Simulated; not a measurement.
## BeSe: frozen-core PAW against all-electron methods

```
Be Se
1.0
     3.65046    0.00000    0.00000
    -1.82523    3.16139    0.00000
     0.00000    0.00000    6.01875
Be Se
2 2
Direct
  0.33333 0.66667 0.00104
  0.66667 0.33333 0.50104
  0.33333 0.66667 0.37496
  0.66667 0.33333 0.87496
```

Atom numbers follow the list: Be1, Be2, Se3, Se4.

Conventional cell: a = 3.650 Å, b = 3.650 Å, c = 6.019 Å, α = 90.00°, β = 90.00°, γ = 120.00°. Be (atom 1) is surrounded by 4 Se at 2.24 to 2.25 Å. Se (atom 3) is surrounded by 4 Be at 2.24 to 2.25 Å.

The structure comes from a relaxation in the same program, started in the wurtzite type, and has space group P6_3mc. Whether it is a known phase or the ground state wasn't checked.

Methods: DFT, PBE, PAW with the program's default frozen-core files, scalar-relativistic; DFT, PBE, all-electron PAW with datasets made for the crystal, scalar-relativistic; DFT, PBE, all-electron LAPW, scalar-relativistic.

For PAW: a Γ-centred 12×12×6 k mesh, Fermi–Dirac smearing of 0.03 eV, cutoff 420 eV, no spin polarisation. The crystal-made all-electron datasets (AE datasets) take a cutoff of 200 eV at this cell. LAPW targets a basis error of 1 meV/atom. The runs share mesh, smearing and spin set-up. Plane-wave (PAW) pressures include the program's estimate of the Pulay term.

Stress and pressure are positive in compression.

Levels count from the top of the valence band.

```
                             quantity     PAW  AE datasets    LAPW
                       pressure (GPa)    0.01        -0.01    0.00
                        band gap (eV)   3.328        3.327   3.327
       highest filled level at L (eV)  -2.000       -2.000  -2.000
         lowest empty level at L (eV)   3.450        3.450   3.450
       highest filled level at Γ (eV)   0.000        0.000   0.000
         lowest empty level at Γ (eV)   3.961        3.962   3.962
field gradient Vzz at Se3 (10²¹ V/m²)    0.95         0.96       –
```

PAW's pressure differs from the LAPW value by about 0.01 GPa or less.

Time and hardware: 3 timed runs behind this (inputs of 4 atoms) took 17 to 47 s of wall time each, on one thread (processor not recorded). The program was a development build.
